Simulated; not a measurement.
Level of theory: DFT PBE, scalar-relativistic, plane waves, PAW. Settings: cutoff 420 eV, Γ-centred meshes spaced at most about 0.3 Å⁻¹ (2π included), Gaussian smearing. No spin polarisation.

Formation energies are uncorrected and refer to the elements' standard structures at the same level. The references include black phosphorus.

Temperature and zero-point effects are left out. Kohn–Sham gaps at this level usually fall short of measured ones. The reference forms of As and P are held partly by dispersion forces, which this level lacks.

The competitors are the elements and 5 reference phases of this chemical system (from databases or known types: AsP, Ga2AsP, Ga3As, GaAs, GaP), relaxed at the same level; other known phases may be missing.

Question: Propose a crystal containing Ga, As and P that lies within 0.1 eV/atom of the hull of database phases or under it, with a gap near 1.1 eV.

Answer: Ga4AsP3, space group Amm2 (No. 38), at -0.404 eV/atom against the elements, with a gap of 1.10 eV on its mesh. Around Ga on a site of symmetry mm2 lie 2 P at 2.38 Å and 2 As at 2.44 Å; Ga on a site of symmetry m is surrounded by 3 P at 2.39–2.40 Å and 1 As at 2.46 Å; P on a site of symmetry m is surrounded by 4 Ga at 2.38–2.41 Å; As has 4 Ga at 2.44–2.46 Å; 2 more sites not described.

Space group Amm2 (No. 38). a = 3.934 Å, b = 7.870 Å, c = 11.128 Å, α = 90.00°, β = 90.00°, γ = 90.00°
| atom | site | symmetry | x | y | z |
| --- | --- | --- | --- | --- | --- |
| Ga | 2a | mm2 | 0.0000 | 0.5000 | 0.4951 |
| Ga | 4e | m.. | 0.5000 | 0.2551 | 0.2522 |
| Ga | 2a | mm2 | 0.0000 | 0.5000 | 0.0003 |
| P | 4d | m.. | 0.0000 | 0.7499 | 0.8750 |
| P | 2b | mm2 | 0.5000 | 0.5000 | 0.1250 |
| As | 2b | mm2 | 0.5000 | 0.5000 | 0.6252 |

The lowest competing mixture:

```json
{"phase": "GaAs", "space group": "F-43m (No. 216)", "source": "COD", "share of atoms": "0.2500", "ΔE_f (eV/atom)": "-0.352"}
{"phase": "GaP", "space group": "F-43m (No. 216)", "source": "Materials Project", "share of atoms": "0.7500", "ΔE_f (eV/atom)": "-0.432"}
```

The candidate lies 8 meV/atom above it. The candidate matches no cell in the subsets of the Crystallography Open Database and the Materials Project at hand. That margin is within the range where metastable phases are often made. Whether it is a true minimum wasn't tested by phonons. Other answers may fit too; this one was computed.
